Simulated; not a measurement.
**A sheet of InBiH₂ under strain**

A free-standing layer, 4 atoms in a cell of 4.834 × 4.834 Å at 120° (chair type), 4.42 Å between its outer nuclei, built from a prototype, its stability not tested in these runs. The program: PBE+D3(BJ), PAW, 420 eV, 9×9×1 mesh. It is strained by x per cent equally along both axes, atoms relaxed; y is the tensile stress along x per length. The small cell can't ripple, as a free sheet would under compression.

```tsv
x (%)	y (N/m)
-4.0	-1.36
-2.0	-0.63
0.0	0.00
2.0	0.54
4.0	0.99
7.0	?
```

Fit y = c1 x + c2 x² to the other rows, give the stiffness, and predict the missing row.

Least squares on the rows shown. y = 0.2935 x − 0.01154 x². The stiffness C11 + C12 is 100 c1 = 29 N/m, and the parabola would peak at x = 13 %, far outside the rows, so that is no strength. At x = 7.0 the fit asked for gives 1.49 N/m. The run gave 1.53 N/m, so the fit is 0.04 N/m too low, a small miss on the scale of the series. The form still works here, 38 % of the fitted range beyond its end.

Spin–orbit coupling is left out, which can shift energies with elements as heavy as these.

Wall time of the runs with 4 atoms in the input, where recorded: PBE+D3(BJ) relaxation (5 runs), 98 s to 1.9 min each; PBE+D3(BJ) cell relaxation, 2.4 min. They ran on one thread (processor not recorded). This isn't a like-for-like benchmark. The program was a development build.
